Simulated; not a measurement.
**Relaxing phosphorus (beta-Sn type)**

All numbers below come from DFT, PBE, plane waves (420 eV) with PAW, scalar-relativistic.

k-point mesh 13×13×9, Fermi-Dirac smearing 0.1 eV, no spin polarisation. Cell and atoms relax.

Starting structure:

```xyz
2
Lattice="-2.4462 2.4462 1.3356 2.4462 -2.4462 1.3356 2.4462 2.4462 -1.3356" Properties=species:S:1:pos:R:3 pbc="T T T"
P     0.0000    0.0000    0.0000
P     0.0000    2.4462    0.6678
```

Task: The pressure at the start is -4.9 GPa. By how much does the volume change?

Result: From 15.98 to 17.74 Å³ per atom, 11.0 %. The final cell has a = 2.613 Å, b = 8.098 Å, c = 3.354 Å.

The cell has left the beta-Sn structure type; it ends in Cmcm.

Task: How much energy does the relaxation gain?

Result: 229.3 meV per atom.

Path of the relaxation (the plane waves are chosen anew near the end, which can shift the energy a little):

```
step  E − E(final) (meV/atom)  V (Å³/atom)  P (GPa)  max force (eV/Å)
   0                   229.34       15.984    -4.93             0.008
   1                   214.54       15.269    -1.27             0.006
   2                   213.05       15.008     0.28             0.029
   3                   212.63       14.995     0.35             0.036
   4                   199.10       14.937     1.30             0.121
   5                   181.16       14.929     2.75             0.244
   6                   128.00       15.355     2.09             0.381
   7                    76.07       15.728     2.82             0.251
   8                    31.43       16.417     1.05             0.079
   9                    15.64       16.895     0.23             0.005
  10                     9.96       17.211     0.13             0.044
  11                     9.85       17.193    -0.36             0.065
  12                     9.64       17.184     0.02             0.002
  13                     9.64       17.182    -0.01             0.001
  14                     1.54       17.182     0.59             0.001
  15                     0.32       17.504     0.19             0.006
  16                     0.19       17.776    -0.08             0.007
  17                     0.16       17.745     0.02             0.001
  18                     0.00       17.745     0.02             0.001
```

The k-point mesh keeps fewer symmetry operations than the starting structure has, so the cell can leave it.

Cost: the PBE relaxation behind this (2 atoms in its input) took 3.7 min of wall time on one thread of Intel Xeon Platinum 8259CL (Skylake/Cascade Lake). Launch command: `dft run input.yaml --threads 1 --pin off --max-ram 3584MiB --backend cpu --events-out ev --progress --plain --runs-dir out`. The host was shared, and the program was a development build.
